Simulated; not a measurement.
Structure: CdHgTe2 as one 4-atom ordering (R3m) on the zincblende lattice, at its r2SCAN minimum. Space group R3m (No. 160), trigonal; a = 4.647 Å, c = 22.709 Å in the conventional setting, 35.39 Å³ an atom. Cd is surrounded by 4 Te at 2.84 Å; Hg is surrounded by 4 Te at 2.85 Å; Te is surrounded by 3 Cd at 2.84 Å and 1 Hg at 2.85 Å; Te is surrounded by 1 Cd at 2.84 Å and 3 Hg at 2.85 Å.

```yaml
crystal:
  lattice:
    - [2.32332, 1.34137, 7.56972]
    - [-2.32332, 1.34137, 7.56972]
    - [0.00000, -2.68274, 7.56972]
  atoms:
    - { symbol: Cd, position: [0.00033, 0.00033, 0.00033] }
    - { symbol: Hg, position: [0.49999, 0.49999, 0.49999] }
    - { symbol: Te, position: [0.37454, 0.37454, 0.37454] }
    - { symbol: Te, position: [0.87514, 0.87514, 0.87514] }
```

3 runs of a plane-wave code on this cell differ in the functional (and in the settings that go with it). Levels are in eV from each run's valence top; v1 is the last filled band, c1 the first empty one.

Run A, mean stress 0.0 GPa (compression positive):
```tsv
point	v4	v3	v2	v1	c1	c2
Γ	-0.94	-0.01	0.00	0.00	0.55	2.11
T	-0.69	-0.69	-0.33	-0.33	1.73	2.49
H₂	-2.71	-2.56	-1.61	-1.53	3.18	3.88
```

Run B, mean stress 0.0 GPa (compression positive):
```tsv
point	v4	v3	v2	v1	c1	c2
Γ	-0.89	-0.03	0.00	0.00	0.15	1.70
T	-0.65	-0.65	-0.32	-0.32	1.27	2.08
H₂	-2.59	-2.45	-1.54	-1.47	2.67	3.43
```

Run C, mean stress +1.2 GPa (compression positive):
```tsv
point	v4	v3	v2	v1	c1	c2
Γ	-0.86	-0.21	-0.01	0.00	0.00	1.33
T	-0.63	-0.63	-0.32	-0.32	1.01	1.68
H₂	-2.51	-2.39	-1.49	-1.43	2.41	3.08
```

Q: Match the runs to PBE, r2SCAN, HSE06.

A: A is HSE06, B is r2SCAN, C is PBE. In order of the gap: PBE 0, r2SCAN 0.15, HSE06 0.55 eV.

The cell comes from a prototype generator: it can be a known phase or a hypothetical one. Spin polarisation is off.

Spin-orbit coupling is left out; in compounds of Pb, Bi, Tl or Hg it can lower a gap by up to about 1 eV, split its edges or invert the bands.

The program warns that its thresholds are loose for a hybrid's stress.

Wall times with 4 atoms in the input: PBE band structure, 27 s; r2SCAN single point, 30 s; PBE relaxation, 44 s; r2SCAN relaxation, 89 s; HSE06 single point, 6.3 min. They ran on 2 threads of Arm Neoverse V1. Launch command: `dft run input.yaml --threads 2 --pin off --max-ram 2211MiB --backend cpu --events-out ev --progress --plain --runs-dir out`. The times give a sense of scale, and aren't a controlled comparison. The hosts were shared, so the times are rough. The program was a development build.
